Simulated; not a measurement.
Level of theory: DFT PBE, scalar-relativistic, plane waves, PAW. Settings: cutoff 420 eV, Γ-centred meshes spaced at most about 0.3 Å⁻¹, and about 0.25 Å⁻¹ or finer for metals (2π included), Gaussian smearing. No spin polarisation.

Temperature and zero-point effects are left out.

Question: Order these relaxed structures of Ga3P by energy, lowest first, with the energy over the lowest of them.
A.

Space group P6_3/mmc (No. 194). a = 4.573 Å, b = 4.573 Å, c = 8.567 Å, α = 90.00°, β = 90.00°, γ = 120.00°
| atom | site | symmetry | x | y | z |
| --- | --- | --- | --- | --- | --- |
| Ga | 2b | -6m2 | 0.0000 | 0.0000 | 0.2500 |
| Ga | 4f | 3m. | 0.3333 | 0.6667 | 0.5655 |
| P | 2c | -6m2 | 0.3333 | 0.6667 | 0.2500 |

B.

Space group P6_3/mmc (No. 194). a = 3.665 Å, b = 3.665 Å, c = 13.626 Å, α = 90.00°, β = 90.00°, γ = 120.00°
| atom | site | symmetry | x | y | z |
| --- | --- | --- | --- | --- | --- |
| Ga | 2b | -6m2 | 0.0000 | 0.0000 | 0.2500 |
| Ga | 4f | 3m. | 0.3333 | 0.6667 | 0.8959 |
| P | 2a | -3m. | 0.0000 | 0.0000 | 0.0000 |

Answer: B (0 meV/atom), A (200 meV/atom). Forms: B P6_3/mmc; A Na3As type, P6_3/mmc. Counting Ga atoms around P (those within 1.25 times the shortest such distance or 1.15 times the sum of covalent radii, 1.27 where that leaves under three; a plus sign parts nearer from farther groups): B has P 6; A has P 5+6. Both come from invented guesses. The lowest form computed isn't among them: it has space group P-4m2 (No. 115), 22.5 Å³/atom and lies 118 meV/atom below the best shown.

Cells relaxed within their symmetry can be saddle points. Some structure types and database cells were kept out of the candidates from the start, so a known form may be missing.
